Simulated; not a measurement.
input.yaml

```yaml
crystal:
  lattice:
    - [2.569259227, 0.0, 0.0]
    - [-1.2846296135, 2.2250437595, 0.0]
    - [0.0, 0.0, 4.1956003177]
  atoms:
    - { symbol: Cr, position: [0.3333333333, 0.6666666667, 0.25], spin: 1.5 }
    - { symbol: Cr, position: [0.6666666667, 0.3333333333, 0.75], spin: -1.5 }
hamiltonian:
  xc: lda
  pseudopotentials:
    kind: paw
    paw:
      Cr: "pseudopotentials/Cr.paw"
basis:
  ecutwfc: 420
  fft_grid_basis: typed
kpoints:
  mp_grid: { grid: [14, 14, 8], shift: [0, 0, 0] }
magnetization:
  spin_polarized: true
scf:
  occupations: { method: fermi_dirac, width: 0.05 }
relax:
  max_steps: 60
  f_tol: 0.01
  cell: {}
```

Output

```
Warning: the record states the generating functional pbe (its physics header spells it `PBE`), which answers neither for hamiltonian.xc's functional nor for the lda family's — results may be inconsistent (PPs are generated against a specific XC)
Engine: dft, aarch64-unknown-linux-gnu
Pseudopotentials: kind: paw
Pseudopotential: Cr, paw, valence charge 14, recommended cutoff 420 eV (normal) 
Functional definition: SPW92
  exchange = slater_x
  correlation = pw_c
Crystal: 2 atoms, lattice volume = 23.985 Å³
Basis set: ecut = 420 eV, 465 PW (Γ)
Bands: 20, of which v1, the nominal top of the filled ones, is band 14 counted from 1 (13 counted from 0)
Symmetry: 12 space group operations
Space group: P-6m2 (ITA 187), of the structure as read, at distance tolerance 2.9e-5 Å
Magnetic group: BNS 194.267 (UNI 1497), of the structure as read, at distance tolerance 2.9e-5 Å
k-points: 120 of 1568 (time reversal used)
Non-local potential: Cr, projectors of the file, l = 0: 3, l = 1: 2, l = 2: 3, l = 3: 1
PAW form: soft (Blöchl's): semilocal exchange-correlation on the pseudo side does not see the compensation charge
PAW frozen core: Cr, regenerated for the run's functional, and the local potential with it (the file was generated under x = pbe(κ = 0.804, μ = 0.2195149727645171), c = pbe(β = 0.06672455060314922))
PAW one-centre angular grid: Cr, 590 points (default); XC on 64 Gauss nodes
Initial density: superposition of atomic densities (chi_scale 0.1, normalization cell)
Starting moments: Σ|m| = 3 μB on 2 of 2 sites
Starting magnetic order: antiferromagnet; an inversion exchanges its spin sublattices: spin-degenerate at every k-point
Initial wavefunctions: pseudopotential atomic-orbital guess
Functional: x = slater, c = lda
SCF iter   1: F=—  HF=-6649.438556 eV  |F-HF|=—  |Δ(HF+E_count)|=         —  Δρ=1.20e-1 (↑1.20e-1 ↓1.20e-1)  dr2=1.04e1  dr2_m=3.07e-1  M=0.000 μB ∫|m|=1.925 μB  β_m=0.30  ethr=3.10e-3  ⟨swp⟩=3.5  Hψ=16702  notcnv=0  defer=21
Mixer restart at iter 1: flushing history
SCF iter   2: F=—  HF=-6646.112220 eV  |F-HF|=—  |Δ(HF+E_count)|=    3.33e0  Δρ=6.40e-2 (↑6.40e-2 ↓6.40e-2)  dr2=3.09e0  dr2_m=1.07e-1  M=-0.000 μB ∫|m|=1.945 μB  β_m=0.45  ethr=3.10e-3  ⟨swp⟩=2.0  Hψ=10851  notcnv=0  defer=120
SCF iter   3: F=—  HF=-6644.925807 eV  |F-HF|=—  |Δ(HF+E_count)|=    1.19e0  Δρ=1.50e-2 (↑1.50e-2 ↓1.50e-2)  dr2=4.48e-2  dr2_m=2.00e-2  M=-0.000 μB ∫|m|=1.841 μB  β_m=0.66  ethr=3.10e-3  ⟨swp⟩=2.4  Hψ=9484  notcnv=0  defer=120
SCF iter   4: F=—  HF=-6645.218236 eV  |F-HF|=—  |Δ(HF+E_count)|=         —  Δρ=5.76e-2 (↑5.76e-2 ↓5.76e-2)  dr2=7.34e-3  dr2_m=7.27e-1  M=0.000 μB ∫|m|=0.556 μB  β_m=0.66  ethr=1.60e-4  ⟨swp⟩=2.2  Hψ=10984  notcnv=0  defer=80
Mixer restart at iter 4: flushing history
...
SCF iter   4: F=—  HF=-6645.298503 eV  |F-HF|=—  |Δ(HF+E_count)|=  4.09e-11  Δρ=4.77e-8 (↑4.77e-8 ↓3.53e-8)  dr2=1.03e-12  dr2_m=4.75e-14  M=-0.000 μB ∫|m|=0.000 μB  β_m=0.81  ethr=1.00e-12  ⟨swp⟩=1.0  Hψ=4800  notcnv=0
SCF iter   5: F=—  HF=-6645.298503 eV  |F-HF|=—  |Δ(HF+E_count)|=  1.64e-11  Δρ=4.40e-8 (↑3.27e-8 ↓4.40e-8)  dr2=1.59e-12  dr2_m=1.22e-14  M=-0.000 μB ∫|m|=0.000 μB  β_m=0.63  ethr=1.00e-12  ⟨swp⟩=1.0  Hψ=4800  notcnv=0
SCF iter   6: F=-6645.298503 eV  HF=-6645.298503 eV  |F-HF|=3.64e-12  |Δ(HF+E_count)|=  5.46e-12  Δρ=6.44e-8 (↑6.16e-8 ↓6.44e-8)  dr2=4.54e-12  dr2_m=1.28e-15  M=0.000 μB ∫|m|=0.000 μB  ethr=1.00e-12  ⟨swp⟩=3.0  Hψ=15256  notcnv=0
the starting moments were not kept: the SCF closed with an absolute magnetisation of 4.0e-8 μB, where they sum to 3 μB in size (2 sites). That is at most 0.1 of that sum. Measured as dr2_m measures the in/out step, that magnetisation stands 9.8e-16 eV from none, at or under the dr2_threshold of 2.0e-11 eV: it is no larger than a step whose dr2_m would equal this threshold.
SCF 8 converged in 6 iterations: F = -6645.298503 eV  dr2 = 4.54e-12
relax step   8: F+E_penalty+E_count = -6645.29850296 eV  Δ(F+E_penalty+E_count) = -4.707e-6 eV  max|allowed force component| = 6.939e-18 eV/Å  Δτ_max = 0.0000 Å  P = +0.002 GPa  Ω = 22.313 Å³  stress off target by 1.32e-2 GPa  SCF on the basis re-selected at this cell (its energy is not comparable with the rows above)  (6 SCF iters)
basis re-selected at this cell: Δ(F+E_penalty+E_count) = -4.707e-6 eV, ΔP = +0.000 GPa vs the last step (what re-selecting the basis moved, of the pressure what is left beyond the Pulay correction that the steps carried, after the strain that the cell walked since its last selection, with what the two solves' SCF thresholds leave and, on support functions, any second-order correction that the steps lacked; it is no measure of the basis error at this ecutwfc). This SCF's stress stands 1.32e-2 GPa from its target on what of the cell is left free (relax.cell.stress_tol is 5.00e-2 GPa) and its largest allowed force component is 6.94e-18 eV/Å (relax.f_tol is 1.00e-2 eV/Å): within both
SCF converged after 6 iterations
Magnetization: 0.0000 μB (14.0000 up, 14.0000 down)
Absolute magnetization: 0.0000 μB (∫|ρ↑−ρ↓|, with the PAW one-centre terms)
Spin contamination: 0.0000 ħ² per cell (⟨S²⟩ above its minimum at these occupations)
Per-site moments (μB) at R_I (Å): [(-1.8591854429427303e-8, 1.0035367096252474), (1.875263813207036e-8, 1.0035367096252474)]
Free energy (F): -6645.298503 eV
Harris-Foulkes:  -6645.298503 eV  (|F-HF|=3.64e-12)
Internal energy: -6645.273498 eV  (E = F + TS)
E sigma→0 (E₀):  -6645.286001 eV
Entropy (-TS):   -0.025005 eV (-12.502 meV/atom)
Fermi energy:    19.685857 eV
--- Per-component energies (eV) ---
  E_band       = -267.163797
  E_kinetic    = 691.191805
  E_local      = -2314.226879  (includes V_loc(G=0)·N_el)
  E_nonlocal   = 168.766225
  E_hartree    = 1014.144644
  E_xc         = -279.168915
  E_vxc        = -358.138459  (∫ρ·V_xc dr)
  E_paw        = -2283.345863  (= ΣΔE_a)
  E_vpaw       = -483.046359  (= ΣTr[D̂ρ^β])
  E_aug_tail   = 0.000659  (compensation charges beyond the density's cutoff)
  E_ewald      = -3643.365425
  E_core_change = 0.730249  (= ΣΔE_core)
  E_smearing   = -0.025005  (= −TS)
  E_closure    = -0.000000  (closes the sum)
  Σ components = -6645.298503   (vs F -6645.298503, Δ=0.00e0)
--- Forces (eV/Å), atoms counted from 1 ---
  atom   1  Cr     0.00000000     0.00000000     0.00000000
  atom   2  Cr     0.00000000    -0.00000000     0.00000000
  max |Σ_I F_I| component: 4.63e-18 eV/Å
--- Stress (GPa, compression-positive) ---
       -0.004000       0.000000       0.000000
        0.000000      -0.004000       0.000000
        0.000000       0.000000       0.013157
  P = ⅓ Tr σ = 0.0017 GPa (0.017 kbar)
--- Relaxed structure (6 steps of the walk, 6 accepted, 2 SCFs on fresh bases) ---
  F+E_penalty+E_count = -6645.29850296 eV   max|allowed force component| = 6.939e-18 eV/Å   (the final SCF, on the basis selected at the relaxed cell)
  cell:  # Å, volume = 22.3134 Å³
    - [2.4328162657581758, -2.402128573196483e-33, 0.0]
    - [-1.2164081328790879, 2.106880688886574, 0.0]
    - [0.0, 0.0, 4.353288188212625]
  atoms:
    - { symbol: Cr, position: [0.33333333333333326, 0.6666666666666665, 0.24999999999999994] }
    - { symbol: Cr, position: [0.6666666666666666, 0.3333333333333332, 0.75] }
```

Timing: the run behind this (2 atoms in its input) took 51 s on 2 threads of Arm Neoverse V1. The host was shared, so the time is rough. The program was a development build.
